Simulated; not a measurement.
## Structure search for Sn4F3

All numbers below come from an electronic-structure code, DFT PBE, scalar-relativistic, plane waves, PAW. All cells share a 420 eV cutoff and Γ-centred k meshes spaced at most about 0.3 Å⁻¹ (about 0.25 or finer for metals, 2π included). No spin polarisation.

Energies over the elements count from the elements' standard structures at the same level (F₂ as a molecule), with no fitted energy shifts. The references include grey tin.

These are static total energies at zero pressure. Larger cells and other orderings weren't all tried, so the list isn't exhaustive. No dispersion correction is applied, so the spacing and binding between layers, chains or molecules are poorly described (R-3m, Immm), and this can change margins and order among such cells. In R-3m, Immm an odd number of electrons in the primitive cell allows no gap without spin; a larger cell or a magnetic state could open one.

Invented guesses were relaxed alike, and ends that match in structure were merged. ΔE counts from the first row. Coordination counts F atoms around Sn (those within 1.25 times the shortest such distance or 1.15 times the sum of covalent radii; the shortest distance is added where it is long for a bond; a slash parts the counts of unlike sites). The ends were matched against large subsets of the Crystallography Open Database and the Materials Project, so a missing match doesn't prove that a structure is unreported.

```json
{"#": "1", "reached from": "a cell proposed by chemical analogy", "type and space group": "P4/nmm (No. 129)", "atoms": "14", "Å³/atom": "20.9", "coordination": "Sn 4 from 2.6 Å/4 from 3.9 Å/4 from 5.3 Å/8 from 2.5 Å", "ΔE (meV/atom)": "0", "gap on mesh (eV)": "0.00", "in databases": "no match"}
{"#": "2", "reached from": "a cell proposed by chemical analogy", "type and space group": "R-3m (No. 166)", "atoms": "7", "Å³/atom": "21.3", "coordination": "Sn 4 from 3.9 Å/4+3 from 2.3 Å", "ΔE (meV/atom)": "105", "gap on mesh (eV)": "0.00", "in databases": "no match"}
{"#": "3", "reached from": "random cell", "type and space group": "Immm (No. 71)", "atoms": "7", "Å³/atom": "24.1", "coordination": "Sn 2 from 2.3 Å", "ΔE (meV/atom)": "196", "gap on mesh (eV)": "0.00", "in databases": "no match"}
```

The lowest: Space group P4/nmm (No. 129), tetragonal, a = 4.114 Å, c = 17.255 Å. Sn on its first site has 8 F at 2.54 Å; Sn on its second site has 4 F at 2.57 Å and 5 Sn at 3.36–3.39 Å; Sn on its third site is surrounded by 1 Sn at 3.11 Å and 8 Sn at 3.32–3.39 Å; Sn on its fourth site is surrounded by 10 Sn at 3.11–3.36 Å; around F on a site of symmetry -4m2 lie 4 Sn at 2.54 Å and 6 F at 2.91–2.99 Å; 1 more site not described. Its energy over the elements is −1.32 eV/atom. It lies below the elements, which doesn't yet make it stable against other compounds or structures. An observed structure of this formula, if there is one, may be missing.

```cif
data_structure
_symmetry_space_group_name_H-M 'P4/nmm:1'
_symmetry_Int_Tables_number 129
_cell_length_a 4.1141
_cell_length_b 4.1141
_cell_length_c 17.2551
_cell_angle_alpha 90.000
_cell_angle_beta 90.000
_cell_angle_gamma 90.000
_cell_volume 292.06
loop_
_atom_site_label
_atom_site_type_symbol
_atom_site_symmetry_multiplicity
_atom_site_Wyckoff_symbol
_atom_site_fract_x
_atom_site_fract_y
_atom_site_fract_z
_atom_site_occupancy
Sn1 Sn 2 c 0.50000 0.00000 0.08670 1
Sn2 Sn 2 c 0.00000 0.50000 0.26212 1
Sn3 Sn 2 c 0.00000 0.50000 0.63662 1
Sn4 Sn 2 c 0.00000 0.50000 0.45658 1
F1 F 2 a 0.50000 0.50000 0.00000 1
F2 F 4 f 0.50000 0.50000 0.82694 1
```

The second: Space group R-3m (No. 166), trigonal, a = 4.301 Å, c = 27.954 Å. Sn on its first site has 1 F at 2.34 Å, 3 F at 2.52 Å and 3 F at 2.84 Å; Sn on its second site is surrounded by 3 Sn at 2.90 Å; around F on a site of symmetry -3m lie 6 F at 2.66 Å and 6 Sn at 2.84 Å (long contacts); F on a site of symmetry 3m has 1 Sn at 2.34 Å, 3 Sn at 2.52 Å and 3 F at 2.66 Å. Counting F atoms around Sn, the first has Sn 4 from 2.6 Å/4 from 3.9 Å/4 from 5.3 Å/8 from 2.5 Å and the second has Sn 4 from 3.9 Å/4+3 from 2.3 Å. Cells relaxed within their symmetry can be saddle points.

```cif
data_structure
_symmetry_space_group_name_H-M 'R-3m:H'
_symmetry_Int_Tables_number 166
_cell_length_a 4.3011
_cell_length_b 4.3011
_cell_length_c 27.9538
_cell_angle_alpha 90.000
_cell_angle_beta 90.000
_cell_angle_gamma 120.000
_cell_volume 447.85
loop_
_atom_site_label
_atom_site_type_symbol
_atom_site_symmetry_multiplicity
_atom_site_Wyckoff_symbol
_atom_site_fract_x
_atom_site_fract_y
_atom_site_fract_z
_atom_site_occupancy
Sn1 Sn 6 c 0.00000 0.00000 0.28395 1
Sn2 Sn 6 c 0.00000 0.00000 0.13972 1
F1 F 3 a 0.00000 0.00000 0.00000 1
F2 F 6 c 0.33333 0.66667 0.03435 1
```

Some structure types and database cells were kept out of the candidates from the start, so a known form may be missing.
